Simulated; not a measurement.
SrTe in the CsCl-type structure was relaxed with 5 functionals, cell and atoms free, the symmetry of the start kept (meshes: PBE 6×6×6, r2SCAN 6×6×6, PBEsol 6×6×6, LDA 6×6×6, HSE06 4×4×4). All values are calculated for a non-magnetic cell, which may be hypothetical.

The HSE06 result:
Space group Pm-3m (No. 221). a = 4.076 Å, b = 4.076 Å, c = 4.076 Å, α = 90.00°, β = 90.00°, γ = 90.00°

| atom | site | symmetry | x | y | z |
| --- | --- | --- | --- | --- | --- |
| Sr | 1a | m-3m | 0.0000 | 0.0000 | 0.0000 |
| Te | 1b | m-3m | 0.5000 | 0.5000 | 0.5000 |

It is cubic, Pm-3m (No. 221); a = 4.076 Å in the conventional setting, 33.86 Å³ an atom. Around Sr lie 8 Te at 3.53 Å; around Te lie 8 Sr at 3.53 Å.

Question: How does the cell change with LDA?

Answer: a = 3.966 Å; the volume differs by -7.9 % from HSE06's. Sr has 8 Te at 3.43 Å; Te has 8 Sr at 3.43 Å.

Question: How does the cell change with r2SCAN?

Answer: a = 4.079 Å; the volume differs by +0.2 % from HSE06's. Sr is surrounded by 8 Te at 3.53 Å; Te is surrounded by 8 Sr at 3.53 Å.

Question: Held at the r2SCAN cell, what mean stress do LDA and PBE find, and does its sign point to their own minimum?

Answer: Yes. LDA -3.02 GPa, and its relaxed volume is -8.1 % from r2SCAN's; PBE +0.20 GPa, and its relaxed volume is +0.6 % from r2SCAN's. Compression counts positive, so a positive stress asks for a larger cell.

Wall times with 2 atoms in the input: LDA single point, 1.1 s; PBE band structure, 1.9 s; LDA relaxation, 2.8 s; PBEsol relaxation, 2.9 s; PBE relaxation, 4.2 s; r2SCAN relaxation, 5.1 s; HSE06 relaxation, 31 s. They ran on 2 threads of Arm Neoverse V1. Each time covers all that its run computed. The hosts were shared with other jobs. The program was a development build.
